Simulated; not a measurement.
# Au/AlN/Ti: conductance against the thickness of the layer, part 2 of 6

How fast does the current through Au/AlN/Ti fall with each added layer? The lower electrode is Au fcc(111), the upper one Ti hcp(0001); the barrier is AlN rock salt(111) (N and N faces). In the first transport cell, after relaxation, the nearest pair of electrode and barrier is Au–N at 2.46 Å, at a slant, at the lower face and Ti–N at 2.11 Å, at a slant, at the upper one. All share a net of side 2.878 Å, which strains the lower electrode by -2.2 %, the upper one by -1.8 % and the barrier by +0.0 %, against typed lattice constants near PBE's. The first steps treat the bulk electrodes alone.

PBE DFT, plane waves, PAW files (the session's first sound run).

So far: The starting structure; The strained electrode, 3 atoms, electrode Au fcc(111); The strained electrode, 2 atoms, electrode Ti hcp(0001).

**4. Relaxation**

System of this step: Au/AlN/Ti. The cell holds 17 atoms: 4 Au, 5 N, 4 Al and 4 Ti. Cell: a = 2.878 Å, b = 2.878 Å, c = 42.768 Å, α = 90.0°, β = 90.0°, γ = 120.0°. Vacuum lies along c.

The starting distances are typed guesses, too rough for a quantity that is exponential in distance. A short slab in vacuum serves: only the barrier and the layers next to it are taken over, and later cells can add or drop layers in the barrier's middle. The dipole correction removes the field that unlike faces would set up across the vacuum.

input.yaml

```yaml
crystal:
  lattice:
    - [2.878, 0.0, 0.0]
    - [-1.439, 2.4924211121, 0.0]
    - [0.0, 0.0, 42.7675636951]
  atoms:
    - { symbol: Au, position: [0.0, 0.0, 0.1870576509] }
    - { symbol: Au, position: [0.33333333, 0.66666667, 0.2440659741] }
    - { symbol: Au, position: [0.66666667, 0.33333333, 0.3010742972] }
    - { symbol: Au, position: [0.0, 0.0, 0.3580826204] }
    - { symbol: "N", position: [0.33333333, 0.66666667, 0.3888676609] }
    - { symbol: Al, position: [0.66666667, 0.33333333, 0.4163390936] }
    - { symbol: "N", position: [0.0, 0.0, 0.4438105264] }
    - { symbol: Al, position: [0.33333333, 0.66666667, 0.4712819591] }
    - { symbol: "N", position: [0.66666667, 0.33333333, 0.4987533919] }
    - { symbol: Al, position: [0.0, 0.0, 0.5262248247] }
    - { symbol: "N", position: [0.33333333, 0.66666667, 0.5536962574] }
    - { symbol: Al, position: [0.66666667, 0.33333333, 0.5811676902] }
    - { symbol: "N", position: [0.0, 0.0, 0.6086391229] }
    - { symbol: Ti, position: [0.33333333, 0.66666667, 0.6478253476] }
    - { symbol: Ti, position: [0.0, 0.0, 0.7028643481] }
    - { symbol: Ti, position: [0.33333333, 0.66666667, 0.7579033486] }
    - { symbol: Ti, position: [0.0, 0.0, 0.8129423491] }
kpoints:
  mp_grid: { grid: [12, 12, 1] }
scf:
  occupations: { method: fermi_dirac, width: 0.1 }
  max_iter: 150
hamiltonian:
  xc: pbe
efield:
  axis: 3
  dipole_correction: true
relax:
  f_tol: 0.04
  max_steps: 60
output:
  forces: true
```

Launch:

```
$ dft run input.yaml --threads 4 --pin off --max-ram 10240MiB --backend cpu --events-out ev --progress --plain --runs-dir out
```

Numbers of over 12 decimals in the logs are rounded to 6 here.

What it wrote:

```text
[...]
Crystal: 17 atoms, lattice volume = 306.780 Å³
Basis set: ecut = 420 eV, 5987 PW (Γ), exchange–correlation on 40×40×576 points (8 copies of the dense FFT grid, shifted against one another)
Bands: 98, of which v1, the nominal top of the filled ones, is band 81 counted from 1 (80 counted from 0)
Symmetry: 6 space group operations
[...]
k-points: 19 of 144 (time reversal used)
[...]
SCF iter   1: F=—  HF=-66672.171436 eV  |F-HF|=—  |Δ(HF+E_count)|=         —  Δρ=2.62e-2  dr2=1.69e2  ethr=1.77e-3  p=0.039 e·Å  D=2.30e-2 V/Å  ΔV_dip=-0.98 eV  dr2_dipole=1.45e2  V_vac-E_F(+/−)=4.18/5.15 eV  ⟨swp⟩=10.1  Hψ=9039  notcnv=0  defer=4
efield: sawtooth ramp at fractional position 0.9500 (placed from the atoms, in the widest stretch of the axis that holds none; the zero of the levels goes with the place), width 0.1000; the density the first Hamiltonian is built on has a dipole p = 0.039 e·Å; the dipole correction subtracts the counter field D = 2.30e-2 V/Å, which shifts the + side's vacuum level by -0.98 eV against the − side's; the planar-averaged density in the ramp window peaks in size at 1.7e-4 e/Å³
[...]
SCF iter   2: F=—  HF=-66671.812110 eV  |F-HF|=—  |Δ(HF+E_count)|=   3.59e-1  Δρ=8.71e-3  dr2=1.36e1  ethr=1.77e-3  p=0.027 e·Å  D=1.59e-2 V/Å  ΔV_dip=-0.68 eV  dr2_dipole=1.84e1  V_vac-E_F(+/−)=4.55/5.23 eV  ⟨swp⟩=2.6  Hψ=2285  notcnv=0  defer=7
[...]
SCF iter   9: F=-66671.682217 eV  HF=-66671.682222 eV  |F-HF|=5.57e-6  |Δ(HF+E_count)|=   5.50e-6  Δρ=3.51e-5  dr2=7.10e-6  ethr=2.48e-8  p=0.029 e·Å  D=1.73e-2 V/Å  ΔV_dip=-0.74 eV  dr2_dipole=9.81e-11  V_vac-E_F(+/−)=4.51/5.25 eV  ⟨swp⟩=4.9  Hψ=6432  notcnv=0
WARN: efield: at this solve's end the planar-averaged density reaches 2.53e-5 e/Å³ inside the ramp window [0.9266, 0.0734] (bound 1e-5 e/Å³); the window's nearer edge stands 4.86 Å from this solve's nearest atom along the axis. Its work functions, free energy, forces, stress, dipole, levels and responses can be off, and this figure does not tell by how much. A short vacuum, a low `basis.ecutwfc` or `basis.ecutrho_ratio` and negative occupations (`scf.occupations.method`) can put density there. See the manual's quickstart, § The vacuum guard
SCF 1 converged in 9 iterations: F = -66671.682217 eV  dr2 = 7.10e-6
[...]
relax step   1: F+E_penalty+E_count = -66671.68221682 eV  Δ(F+E_penalty+E_count) = +0.000e0 eV  max|allowed force component| = 4.774e0 eV/Å  Δτ_max = 0.0000 Å  (9 SCF iters, dr2 threshold 4.00e-5 eV, accepted)
[...]
SCF iter   1: F=—  HF=-66673.312495 eV  |F-HF|=—  |Δ(HF+E_count)|=         —  Δρ=1.61e-2  dr2=2.80e1  ethr=3.10e-3  p=0.029 e·Å  D=1.73e-2 V/Å  ΔV_dip=-0.74 eV  dr2_dipole=1.18e1  V_vac-E_F(+/−)=4.51/5.25 eV  ⟨swp⟩=4.9  Hψ=4703  notcnv=0  defer=6
efield: sawtooth ramp at fractional position 0.9500 (handed on by an earlier solve), width 0.1000; the density the first Hamiltonian is built on has a dipole p = 0.029 e·Å; the dipole correction subtracts the counter field D = 1.73e-2 V/Å, which shifts the + side's vacuum level by -0.74 eV against the − side's; the planar-averaged density in the ramp window peaks in size at 2.3e-5 e/Å³
[...]
SCF iter   2: F=—  HF=-66673.160362 eV  |F-HF|=—  |Δ(HF+E_count)|=   1.52e-1  Δρ=1.48e-2  dr2=2.18e1  ethr=3.10e-3  p=0.031 e·Å  D=1.83e-2 V/Å  ΔV_dip=-0.78 eV  dr2_dipole=1.17e1  V_vac-E_F(+/−)=4.41/5.19 eV  ⟨swp⟩=2.2  Hψ=2893  notcnv=0  defer=19
[...]
SCF iter   7: F=-66673.013805 eV  HF=-66673.013866 eV  |F-HF|=6.09e-5  |Δ(HF+E_count)|=   1.21e-5  Δρ=7.42e-5  dr2=6.44e-5  ethr=6.21e-8  p=0.029 e·Å  D=1.72e-2 V/Å  ΔV_dip=-0.74 eV  dr2_dipole=3.78e-6  V_vac-E_F(+/−)=4.51/5.24 eV  ⟨swp⟩=3.6  Hψ=7013  notcnv=0
[...]
SCF 2 converged in 7 iterations: F = -66673.013805 eV  dr2 = 6.44e-5
[...]
relax step   2: F+E_penalty+E_count = -66673.01380460 eV  Δ(F+E_penalty+E_count) = -1.332e0 eV  max|allowed force component| = 2.255e0 eV/Å  Δτ_max = 0.1976 Å  (7 SCF iters, dr2 threshold 1.00e-4 eV, accepted)
SCF iter   1: F=—  HF=-66673.731868 eV  |F-HF|=—  |Δ(HF+E_count)|=         —  Δρ=2.13e-2  dr2=3.06e1  ethr=3.10e-3  p=0.029 e·Å  D=1.72e-2 V/Å  ΔV_dip=-0.74 eV  dr2_dipole=1.30e1  V_vac-E_F(+/−)=4.56/5.30 eV  ⟨swp⟩=5.9  Hψ=5375  notcnv=0  defer=12
[...]
SCF iter   7: F=-66673.340716 eV  HF=-66673.340764 eV  |F-HF|=4.84e-5  |Δ(HF+E_count)|=   5.10e-5  Δρ=8.89e-5  dr2=5.97e-5  ethr=6.21e-8  p=0.031 e·Å  D=1.86e-2 V/Å  ΔV_dip=-0.79 eV  dr2_dipole=1.34e-12  V_vac-E_F(+/−)=4.48/5.27 eV  ⟨swp⟩=3.9  Hψ=7860  notcnv=0
[...]
SCF 3 converged in 7 iterations: F = -66673.340716 eV  dr2 = 5.97e-5
relax step   3: F+E_penalty+E_count = -66673.34071605 eV  Δ(F+E_penalty+E_count) = -3.269e-1 eV  max|allowed force component| = 8.721e-1 eV/Å  Δτ_max = 0.1950 Å  (7 SCF iters, dr2 threshold 1.00e-4 eV, accepted)
[...]
relax step   4: F+E_penalty+E_count = -66673.42652916 eV  Δ(F+E_penalty+E_count) = -8.581e-2 eV  max|allowed force component| = 3.441e-1 eV/Å  Δτ_max = 0.0893 Å  (7 SCF iters, dr2 threshold 1.00e-4 eV, accepted)
[...]
relax step   5: F+E_penalty+E_count = -66673.44725985 eV  Δ(F+E_penalty+E_count) = -2.073e-2 eV  max|allowed force component| = 2.326e-1 eV/Å  Δτ_max = 0.0321 Å  (7 SCF iters, dr2 threshold 1.77e-5 eV, accepted)
[...]
relax step   6: F+E_penalty+E_count = -66673.45322459 eV  Δ(F+E_penalty+E_count) = -5.965e-3 eV  max|allowed force component| = 9.999e-2 eV/Å  Δτ_max = 0.0379 Å  (6 SCF iters, dr2 threshold 8.42e-6 eV, accepted)
[...]
relax step   7: F+E_penalty+E_count = -66673.45396624 eV  Δ(F+E_penalty+E_count) = -7.416e-4 eV  max|allowed force component| = 2.782e-2 eV/Å  Δτ_max = 0.0096 Å  (6 SCF iters, dr2 threshold 1.85e-6 eV, accepted)
[...]
SCF iter   4: F=-66673.453968 eV  HF=-66673.453968 eV  |F-HF|=3.78e-8  |Δ(HF+E_count)|=   9.44e-9  Δρ=3.30e-6  dr2=5.79e-8  ethr=6.21e-11  p=0.031 e·Å  D=1.85e-2 V/Å  ΔV_dip=-0.79 eV  dr2_dipole=2.40e-9  V_vac-E_F(+/−)=4.50/5.29 eV  ⟨swp⟩=5.1  Hψ=6491  notcnv=0
[...]
SCF 8 converged in 4 iterations: F = -66673.453968 eV  dr2 = 5.79e-8
relax step   8: F+E_penalty+E_count = -66673.45396759 eV  Δ(F+E_penalty+E_count) = -1.353e-6 eV  max|allowed force component| = 2.786e-2 eV/Å  Δτ_max = 0.0000 Å  (4 SCF iters, accepted)
SCF converged after 4 iterations
Free energy (F): -66673.453968 eV
[...]
Internal energy: -66673.134020 eV  (E = F + TS)
E sigma→0 (E₀):  -66673.293994 eV
Entropy (-TS):   -0.319947 eV (-18.820 meV/atom)
Fermi energy:    8.767781 eV
Dipole field:    D = 0.018411 V/Å  (p = 0.031214 e·Å, saw-weighted, corrected)
Work function:   Φ+ = 4.5015 eV   Φ− = 5.2891 eV
Levels:          The Fermi level and band energies are counted from a zero that moves with the ramp; work functions are not
Vacuum region:   at the solve's end the planar-averaged density reaches 2.19e-5 e/Å³ inside the ramp window [0.9266, 0.0734] (bound 1e-5 e/Å³); by the running means of the window's planes the mean density over a ramp is at most 1.81e-5 e/Å³, which is held to the bound (the quickstart, § The vacuum guard, A window that rings)
[...]
--- Forces (eV/Å), atoms counted from 1 ---
  atom   1  Au    -0.00000000     0.00000000     0.00007182
  atom   2  Au     0.00000000     0.00000000     0.00205777
  atom   3  Au    -0.00000000     0.00000000    -0.00147964
  atom   4  Au    -0.00000000     0.00000000    -0.00472733
  atom   5  N     -0.00000000    -0.00000000     0.00051353
  atom   6  Al     0.00000000     0.00000000     0.01416952
  atom   7  N      0.00000000    -0.00000000    -0.00753952
  atom   8  Al     0.00000000     0.00000000     0.00742698
  atom   9  N     -0.00000000     0.00000000    -0.00670743
  atom  10  Al     0.00000000     0.00000000     0.00524079
  atom  11  N      0.00000000     0.00000000     0.00847340
  atom  12  Al    -0.00000000     0.00000000    -0.02785870
  atom  13  N     -0.00000000     0.00000000     0.01495382
  atom  14  Ti     0.00000000     0.00000000    -0.00739837
  atom  15  Ti     0.00000000    -0.00000000     0.00172504
  atom  16  Ti     0.00000000     0.00000000     0.00065356
  atom  17  Ti     0.00000000    -0.00000000     0.00043333
  max |Σ_I F_I| component: 8.55e-6 eV/Å
--- Relaxed structure (8 steps of the walk, 8 accepted, 0 SCFs on fresh bases) ---
  F+E_penalty+E_count = -66673.45396759 eV   max|allowed force component| = 2.786e-2 eV/Å
  atoms:
    - { symbol: Au, position: [-2.9088364645787334e-18, 4.046487614773115e-17, 0.179817] }
    - { symbol: Au, position: [0.333333, 0.666667, 0.239052] }
    - { symbol: Au, position: [0.666667, 0.333333, 0.296681] }
    - { symbol: Au, position: [1.2846112754812438e-18, 4.0464876147730987e-17, 0.353043] }
    - { symbol: N, position: [0.333333, 0.666667, 0.395539] }
    - { symbol: Al, position: [0.666667, 0.333333, 0.418655] }
    - { symbol: N, position: [1.9978944083792258e-17, 4.0464876147730944e-17, 0.448584] }
    - { symbol: Al, position: [0.333333, 0.666667, 0.474415] }
    - { symbol: N, position: [0.666667, 0.333333, 0.503356] }
    - { symbol: Al, position: [1.7179735636990382e-17, 4.046487614773231e-17, 0.529529] }
    - { symbol: N, position: [0.333333, 0.666667, 0.558294] }
    - { symbol: Al, position: [0.666667, 0.333333, 0.584741] }
    - { symbol: N, position: [1.858771095028083e-17, 4.046487614773163e-17, 0.612683] }
    - { symbol: Ti, position: [0.333333, 0.666667, 0.642947] }
    - { symbol: Ti, position: [3.973607040082016e-18, 4.046487614773119e-17, 0.699237] }
    - { symbol: Ti, position: [0.333333, 0.666667, 0.756103] }
    - { symbol: Ti, position: [1.320293702542783e-18, 4.046487614773116e-17, 0.807922] }
```

It took 1.7 min on 4 threads of Arm Neoverse V1, shared host; peak memory 1.2 GiB; 6.6 min of CPU time.

This run has no spin polarisation although its electron count is odd.

Step by step:

```
step  energy less that of the first step (eV)  largest force component (eV/Å)
   1                                   0.0000                          4.7735
   2                                  -1.3316                          2.2550
   3                                  -1.6585                          0.8721
   4                                  -1.7443                          0.3441
   5                                  -1.7650                          0.2326
   6                                  -1.7710                          0.1000
   7                                  -1.7717                          0.0278
   8                                  -1.7718                          0.0279
```

The run keeps the 6 symmetry operations that it works with, so distortions that break them were not tested.

The atoms that moved most (Å):

```
atom     dx     dy      dz  length
 Au1  0.000  0.000  -0.310   0.310
  N5  0.000  0.000   0.285   0.285
 Au4  0.000  0.000  -0.216   0.216
Ti17  0.000  0.000  -0.215   0.215
 Au2  0.000  0.000  -0.214   0.214
Ti14  0.000  0.000  -0.209   0.209
  N7  0.000  0.000   0.204   0.204
  N9  0.000  0.000   0.197   0.197
```

Numbers from this step:

```yaml
free_energy: -66673.4540 eV
fermi_energy: 8.768 eV
```

The largest force component on a free atom ends at 0.028 eV/Å. At one or more of this run's solves the program warned of density in the dipole ramp over its bound, where dipole, forces and levels can be off.

(Continued in part 3 of 6.)

[Logs are printed without paths, hosts, clocks, repeated set-up lines and the standing remarks that a program may print on its own settings, such as how far it seeks lower states.]

[Hosts, paths, dates, database ids (printed as entryN), source tags and the programs' standing remarks are cut or masked in the printed files.]
